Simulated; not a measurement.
Level of theory: DFT PBE, scalar-relativistic, plane waves, PAW. All cells share a 420 eV cutoff and Γ-centred k meshes spaced about 0.3 Å⁻¹ or finer (0.25 for metals, 2π included). No spin polarisation.

All energies are static (0 K, no zero-point motion).

Two forms of Cs2S3 were relaxed alike.

A.

```
Cs S
1.0
    -4.73398    4.73398    4.73398
     4.73398   -4.73398    4.73398
     4.73398    4.73398   -4.73398
Cs S
4 6
Direct
  0.00000 0.00000 0.50000
  0.50000 0.50000 0.50000
  0.00000 0.50000 0.00000
  0.50000 0.00000 0.00000
  0.60809 0.60809 0.00000
  0.60809 0.00000 0.60809
  0.00000 0.39191 0.39191
  0.39191 0.39191 0.00000
  0.00000 0.60809 0.60809
  0.39191 0.00000 0.39191
```

B.

```
Cs S
1.0
     6.34960    0.00000    0.00000
     0.00000    4.98470    4.15716
     0.00000   -4.98470    4.15716
Cs S
2 3
Direct
  0.50000 0.11726 0.11726
  0.00000 0.70496 0.70496
  0.50000 0.90492 0.57054
  0.50000 0.57054 0.90492
  0.50000 0.58642 0.58642
```

Problem. Which form is favoured at zero pressure, and by what margin per atom?

Solution. B is lower, by 58 meV/atom. A has space group Im-3m (No. 229), 42.4 Å³/atom and no gap on its mesh; B has space group Amm2 (No. 38), 52.6 Å³/atom and a gap of 1.59 eV. Counting S atoms around Cs (those within 1.25 times the shortest such distance or 1.15 times the sum of covalent radii; a plus sign parts nearer from farther groups; a slash parts the counts of unlike sites), A has Cs 6 and B has Cs 4+1/6. A holds S–S pairs (shortest 2.05 Å); B holds S–S units of three or more atoms (shortest 2.09 Å). The lower one is the more open, so pressure narrows the difference. In A, around Cs lie 6 S at 3.61 Å; S has 1 S at 2.05 Å and 4 Cs at 3.61 Å. In B, Cs on its first site is surrounded by 4 S at 3.47–3.57 Å and 1 S at 3.90 Å; Cs on its second site is surrounded by 2 S at 3.32 Å and 4 S at 3.60 Å; around S on a site of symmetry m lie 1 S at 2.09 Å, 1 S at 3.33 Å and 4 Cs at 3.47–3.60 Å; 1 more site not described. Both come from trial cells of a structure search, whose lowest cell (Cmc2_1, 36.9 Å³/atom) lies 93 meV/atom below the lower of the two. The part of the Crystallography Open Database at hand lists Cs2S3 in space group No. 36, which no cell shown has.

Kohn–Sham gaps at this level usually fall short of measured ones. With atoms moved at random, B (by 55 meV/atom) fell into a lower structure. A had no clear such test and can be a saddle point. Some types were kept out of the candidates beforehand, so the set may lack a known form.

Run times: 3 of the runs behind this (PBE cell relaxation; inputs of 5 to 10 atoms) took 19 s to 17 min of wall time each, on one thread of Intel Xeon Platinum 8488C (Sapphire Rapids). Launch command: `dft run input.yaml --threads 1 --pin off --max-ram 2560MiB --backend cpu --events-out ev --progress --plain --runs-dir out`. The hosts were shared, so the times are rough. The program was a development build.
